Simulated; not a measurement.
Computed with DFT PBE, scalar-relativistic, plane waves, PAW. Cutoff 420 eV, Γ-centred meshes of about 0.25 Å⁻¹ or finer for metals and 0.3 Å⁻¹ for insulators (2π included), Gaussian smearing. No spin polarisation. Cell and atoms relax within the symmetry of the start, first on a coarse mesh.

One candidate of a structure search for WS3 was a random cell (C2/m), with a guessed size:

Space group C2/m (No. 12). a = 7.666 Å, b = 5.215 Å, c = 4.456 Å, α = 90.00°, β = 91.06°, γ = 90.00°
```json
{"atom": "W", "site": "2b", "symmetry": "2/m", "x": "0.5000", "y": "0.0000", "z": "0.0000"}
{"atom": "S", "site": "4i", "symmetry": "m", "x": "0.6641", "y": "0.0000", "z": "0.4966"}
{"atom": "S", "site": "2a", "symmetry": "2/m", "x": "0.0000", "y": "0.0000", "z": "0.0000"}
```

Problem. What does it relax into?

Solution. It goes from C2/m at 22.3 Å³/atom to Cmmm at 17.9 Å³/atom. Conventional cell: a = 4.662 Å, b = 9.230 Å, c = 3.328 Å. Around W lie 6 S at 2.33–2.43 Å; S on a site of symmetry m2m has 2 W at 2.43 Å and 2 S at 2.57 Å; around S on a site of symmetry mmm lie 2 W at 2.33 Å.

```cif
data_structure
_symmetry_space_group_name_H-M 'Cmmm'
_symmetry_Int_Tables_number 65
_cell_length_a 4.6620
_cell_length_b 9.2303
_cell_length_c 3.3283
_cell_angle_alpha 90.000
_cell_angle_beta 90.000
_cell_angle_gamma 90.000
_cell_volume 143.22
loop_
_atom_site_label
_atom_site_type_symbol
_atom_site_symmetry_multiplicity
_atom_site_Wyckoff_symbol
_atom_site_fract_x
_atom_site_fract_y
_atom_site_fract_z
_atom_site_occupancy
W1 W 2 b 0.50000 0.00000 0.00000 1
S1 S 4 j 0.00000 0.30810 0.50000 1
S2 S 2 a 0.00000 0.00000 0.00000 1
```

Problem. Compare it with the best structure found for WS3 at this level.

Solution. It lies 180 meV/atom above the lowest cell, which is no proven ground state. Space group P6_3 (No. 173), hexagonal, a = 9.869 Å, c = 2.946 Å. W has 3 S at 2.29 Å, 3 S at 2.48 Å and 2 W at 2.95 Å; S has 1 W at 2.29 Å and 1 W at 2.48 Å. Counting S atoms around W (those within 1.25 times the shortest such distance or 1.15 times the sum of covalent radii), the guess's end and the lowest cell both have W 6. The lowest cell has 31.1 Å³/atom and a gap of 0.82 eV on its mesh, against no gap for the guess's end.

No dispersion correction is applied, so the spacing and binding between layers, chains or molecules are poorly described (P6_3), and this can change margins and order among such cells. These runs have no spin–orbit coupling, which can matter for W. Kohn–Sham gaps at this level usually fall short of measured ones. The guess's end is held by its symmetry and can be a saddle point. Some structure types and database cells were kept out of the candidates from the start, so a known form may be missing.

The random cell collapses into a dense, gapless network that is clearly less favourable than the open P6_3 structure. Both have six S around W, so the coordination number doesn't explain the energy difference; how the polyhedra are linked and how sulfur contacts sulfur probably matter more. In the Cmmm cell each m2m sulfur has two equal S neighbours at 2.57 Å, too long for a normal disulfide bond but far too short for a non-bonded contact. This suggests partial bonding spread along zigzag sulfur chains, with broadened S 3p bands that overlap W 5d states and close the gap. The gap of the P6_3 cell would fit a formal W(VI), d⁰ description with filled sulfide states, though the W–W distance of 2.95 Å equals the c repeat and is no proof of a metal–metal bond. Compression should favour the denser Cmmm cell over P6_3. Whether its sulfur chains would pair into disulfide units and open a gap remains untested.

Run times: 3 of the runs behind this (PBE cell relaxation; inputs of 4 to 8 atoms) took 12 to 70 s of wall time each, on one thread of Arm Neoverse V1. Launch command: `dft run input.yaml --threads 1 --pin off --max-ram 2560MiB --backend cpu --events-out ev --progress --plain --runs-dir out`. The hosts were shared, and the program was a development build.
